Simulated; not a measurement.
**EuF2 in the MoSi2-type structure**

Method: PBE, scalar-relativistic; collinear spin; PAW, 420 eV, 14×14×14 k-mesh, Gaussian smearing of 0.05 eV; PAW files: the program's generated set soft_2.

```xyz
3
Lattice="-1.6978 1.6978 3.7284 1.6978 -1.6978 3.7284 1.6978 1.6978 -3.7284" Properties=species:S:1:pos:R:3 pbc="T T T"
Eu    0.0000    0.0000    0.0000
F     0.0000    0.0000    2.5429
F     0.0000    0.0000    4.9139
```

The start was a prototype's sites filled with these elements. The Crystallography Open Database lists the compound in space group Fm-3m, so this is a trial structure.

Magnetic state: ferromagnetic, site spin moments Eu 6.72 μB.

The cell above was scaled in volume, and shape and atoms were relaxed at each volume within its symmetry. Energies are counted from the cell above.

| V (Å³/atom) | ΔE (meV/atom) | P from the stress (GPa) |
| --- | --- | --- |
| 13.542 | 10.90 | 4.68 |
| 13.757 | 5.60 | 3.25 |
| 14.043 | 1.35 | 1.53 |
| 14.330 | 0.00 | 0.00 |
| 14.616 | 1.19 | -1.34 |
| 14.903 | 4.62 | -2.51 |
| 15.333 | 13.37 | -4.01 |
| 15.763 | 25.77 | -5.24 |

Question: Do the energies and the pressures agree? Compare −ΔE/ΔV between neighbouring points (1 meV/Å³ = 0.1602 GPa) with the mean of their pressures.

Answer: 
```csv
interval (Å³/atom),−ΔE/ΔV (GPa),mean P (GPa)
13.54 to 13.76,4.0,4.0
13.76 to 14.04,2.4,2.4
14.04 to 14.33,0.8,0.8
14.33 to 14.62,-0.7,-0.7
14.62 to 14.90,-1.9,-1.9
14.90 to 15.33,-3.3,-3.3
15.33 to 15.76,-4.6,-4.6
```
They differ by 0.02 GPa at most.

Question: What do the two routes give for V0, B0 and B0′?

Answer: A third-order Birch–Murnaghan fit of the energies: V0 = 14.33 Å³/atom, B0 = 71 GPa, B0′ = 5.4. A polynomial of P in ln V, with B = −dP/d ln V at P = 0: V0 = 14.33 Å³/atom, B0 = 71 GPa, B0′ = 5.3.

B0·V0 = 70.9 GPa × 14.33 Å³ = 6.34 eV/atom sets the scale: near the minimum ΔE ≈ ½ B0 V0 x², with x = V/V0 − 1, and a pressure of 0.7 GPa squeezes the volume by about 1 %. At the ends of the curve: x = −5.5 % predicts 9.7 meV/atom and the run gives 10.9; x = +10.0 % predicts 31.5 meV/atom and the run gives 25.8. The lopsidedness is anharmonic: atoms resist being pushed together more than being pulled apart.

 Scalar-relativistic only: spin–orbit splittings of the heavy atoms' levels are missing. The run wasn't fully tested for a lower electronic state. Site moments are of spin, integrated over atomic spheres. The run is a metal.

Time and hardware: 8 of the runs behind this (inputs of 3 atoms) needed 53 to 84 s of wall time each (median 74 s), on 2 threads of Arm Neoverse V2. Launch command: `dft run input.yaml --threads 2 --pin off --max-ram 2662MiB --backend cpu --events-out ev --progress --plain --runs-dir out`. The hosts were shared, and the program was a development build.
